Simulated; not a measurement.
The cell below belongs to a search over invented structures; it isn't taken from experiment.

Input and command of a plane-wave DFT calculation:

```yaml
crystal:
  lattice:
    - [3.20930012, 0.0, 0.0]
    - [0.0, 3.20930012, 0.0]
    - [0.0, 0.0, 7.42658119]
  atoms:
    - { symbol: Li, position: [0.5, 0.5, 0.27779999] }
    - { symbol: Li, position: [0.5, 0.5, 0.72220001] }
    - { symbol: Li, position: [0.0, 0.0, 0.0] }
    - { symbol: W, position: [0.0, 0.0, 0.5] }
    - { symbol: "N", position: [0.0, 0.0, 0.33539999] }
    - { symbol: "N", position: [0.0, 0.0, 0.66460001] }
    - { symbol: "N", position: [0.5, 0.5, 0.0] }
basis:
  ecutwfc: 420
kpoints:
  mp_grid: { grid: [6, 6, 4] }
hamiltonian:
  xc: pbe
scf:
  occupations: { method: gaussian, width: 0.1 }
  lower_state_search: "off"
output:
  forces: true
  stress: true
  eigenvalues: true
  populations: true
magnetization:
  spin_polarized: true
relax:
  adjacent_minimum: "off"
  f_tol: 0.04
  max_steps: 70
  cell: { stress_tol: 0.4 }
```

```bash
dft run input.yaml --threads 1 --pin off --max-ram 2048MiB --backend cpu --events-out ev --progress --plain --runs-dir out
```

Processor: Arm Neoverse N1, 1 thread, on a host shared with other jobs.

Question: How long does it run, and how much memory does it take?

Answer: About 3.4 min, peak memory 0.42 GiB. It solves 28 bands at 30 k points (after reduction by symmetry) with about 1433 plane waves (on the last cell), in 153 SCF iterations over 12 ionic steps.
